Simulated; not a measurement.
## An added P started as a split pair with a P atom in zincblende InP, 65 atoms, charge +1

All numbers come from an electronic-structure code (PAW, plane waves, no spin–orbit coupling) at the single k point (¼, ¼, ¼) without its symmetry partners. The atoms were relaxed with PBEsol in a fixed cell; other functionals are single points on those atoms unless said otherwise. The valence top and gap of the host come from its small cell on a dense mesh, with the band extrema sought between the mesh points, lined up by the mean potential, PBEsol gap 0.57 eV, HSE06 gap 1.44 eV. The charge correction uses an assumed dielectric constant of 12.5.

Relaxed structure:

```yaml
crystal:
  lattice:
    - [11.75602, 0.00000, 0.00000]
    - [0.00000, 11.75602, 0.00000]
    - [0.00000, 0.00000, 11.75602]
  atoms:
    - { symbol: In, position: [0.00011, 0.00026, 0.99808] }
    - { symbol: In, position: [0.00590, 0.00610, 0.49527] }
    - { symbol: In, position: [0.00411, 0.49974, 0.00112] }
    - { symbol: In, position: [0.00073, 0.50110, 0.49720] }
    - { symbol: In, position: [0.49955, 0.00433, 0.00089] }
    - { symbol: In, position: [0.50095, 0.00091, 0.49728] }
    - { symbol: In, position: [0.49984, 0.49995, 0.99810] }
    - { symbol: In, position: [0.49331, 0.49360, 0.49230] }
    - { symbol: In, position: [0.24940, 0.24971, 0.99855] }
    - { symbol: In, position: [0.24703, 0.24721, 0.49552] }
    - { symbol: In, position: [0.24399, 0.75074, 0.00240] }
    - { symbol: In, position: [0.24834, 0.74929, 0.49675] }
    - { symbol: In, position: [0.75050, 0.24420, 0.00224] }
    - { symbol: In, position: [0.74896, 0.24868, 0.49679] }
    - { symbol: In, position: [0.74953, 0.74987, 0.99714] }
    - { symbol: In, position: [0.76054, 0.76097, 0.48682] }
    - { symbol: In, position: [0.25072, 0.99982, 0.24636] }
    - { symbol: In, position: [0.24866, 0.00123, 0.74883] }
    - { symbol: In, position: [0.25098, 0.49871, 0.24938] }
    - { symbol: In, position: [0.24798, 0.49673, 0.74504] }
    - { symbol: In, position: [0.75147, 0.99962, 0.24851] }
    - { symbol: In, position: [0.75303, 0.00120, 0.74419] }
    - { symbol: In, position: [0.75018, 0.50019, 0.24511] }
    - { symbol: In, position: [0.76616, 0.47886, 0.76901] }
    - { symbol: In, position: [0.99956, 0.25097, 0.24648] }
    - { symbol: In, position: [0.00089, 0.24877, 0.74894] }
    - { symbol: In, position: [0.99916, 0.75172, 0.24865] }
    - { symbol: In, position: [0.00112, 0.75320, 0.74445] }
    - { symbol: In, position: [0.49838, 0.25113, 0.24946] }
    - { symbol: In, position: [0.49658, 0.24839, 0.74515] }
    - { symbol: In, position: [0.49991, 0.75044, 0.24518] }
    - { symbol: In, position: [0.47822, 0.76601, 0.76907] }
    - { symbol: P, position: [0.12452, 0.12481, 0.12289] }
    - { symbol: P, position: [0.12618, 0.12646, 0.62441] }
    - { symbol: P, position: [0.12450, 0.62500, 0.12796] }
    - { symbol: P, position: [0.12465, 0.62488, 0.62232] }
    - { symbol: P, position: [0.62470, 0.12480, 0.12780] }
    - { symbol: P, position: [0.62463, 0.12493, 0.62236] }
    - { symbol: P, position: [0.62469, 0.62498, 0.12109] }
    - { symbol: P, position: [0.56903, 0.56906, 0.68110] }
    - { symbol: P, position: [0.37467, 0.37481, 0.12266] }
    - { symbol: P, position: [0.36927, 0.36954, 0.61964] }
    - { symbol: P, position: [0.37468, 0.87496, 0.12120] }
    - { symbol: P, position: [0.37218, 0.87662, 0.62036] }
    - { symbol: P, position: [0.87468, 0.37481, 0.12126] }
    - { symbol: P, position: [0.87646, 0.37245, 0.62037] }
    - { symbol: P, position: [0.87451, 0.87480, 0.12200] }
    - { symbol: P, position: [0.88323, 0.88325, 0.61828] }
    - { symbol: P, position: [0.37432, 0.12389, 0.37237] }
    - { symbol: P, position: [0.37422, 0.12507, 0.87352] }
    - { symbol: P, position: [0.37544, 0.62678, 0.37172] }
    - { symbol: P, position: [0.36535, 0.62164, 0.87858] }
    - { symbol: P, position: [0.87567, 0.12619, 0.37188] }
    - { symbol: P, position: [0.87477, 0.12423, 0.87313] }
    - { symbol: P, position: [0.87534, 0.62362, 0.37048] }
    - { symbol: P, position: [0.88032, 0.62654, 0.87506] }
    - { symbol: P, position: [0.12384, 0.37459, 0.37231] }
    - { symbol: P, position: [0.12465, 0.37443, 0.87354] }
    - { symbol: P, position: [0.12588, 0.87597, 0.37176] }
    - { symbol: P, position: [0.12428, 0.87504, 0.87310] }
    - { symbol: P, position: [0.62651, 0.37570, 0.37165] }
    - { symbol: P, position: [0.62165, 0.36580, 0.87849] }
    - { symbol: P, position: [0.62340, 0.87577, 0.37029] }
    - { symbol: P, position: [0.62622, 0.88035, 0.87477] }
    - { symbol: P, position: [0.69466, 0.69529, 0.68205] }
```

Chemical potentials μ are those of reference phases of the elements at zero temperature by the same functional (the usual solids, diamond for C, grey Sn, and the molecules H2, N2, O2, F2, Cl2, Br2 and S8).

```csv
functional,E(defect) − E(host) − Σ nμ + q·E_VBM (eV),monopole (eV),alignment (eV),formation energy at E_F = VBM (eV),moment (μB),"wall time, shared host"
PBEsol,2.44,0.14,0.04,2.62,0 (no spin),14 s on NVIDIA H100 (relaxation)
```

Estimate the formation energy and moment that HSE06 gives on these atoms.

2.79 eV at E_F = VBM (2.60 eV before the monopole term 0.14 eV and the alignment 0.05 eV), moment 0 (no spin).

How does the monopole term follow by hand for this cubic cell?

q²·α·e²/(4πε₀)/(2εL) with the Madelung constant α = 2.837 and e²/4πε₀ = 14.40 eV·Å: 1 × 2.837 × 14.40 / (2 × 12.5 × 11.756) = 0.14 eV.

HSE06 one-electron levels near the gap (the ten most localised at most), from the host's valence top, not corrected for the charge's images:

| level (eV) | spin | filling | atoms sharing it | element of the atom with most weight |
| --- | --- | --- | --- | --- |
| -0.17 | both | 2.00 | 47.8 | spread |
| -0.16 | both | 2.00 | 47.0 | spread |
| 0.06 | both | 2.00 | 11.1 | P |
| 1.03 | both | 0.00 | 5.5 | P |

All elements are taken at their own reference at once; growth conditions shift these energies, within the limits that competing phases set.

One k point and a cell of this size can leave errors of several tenths of an eV in such numbers.
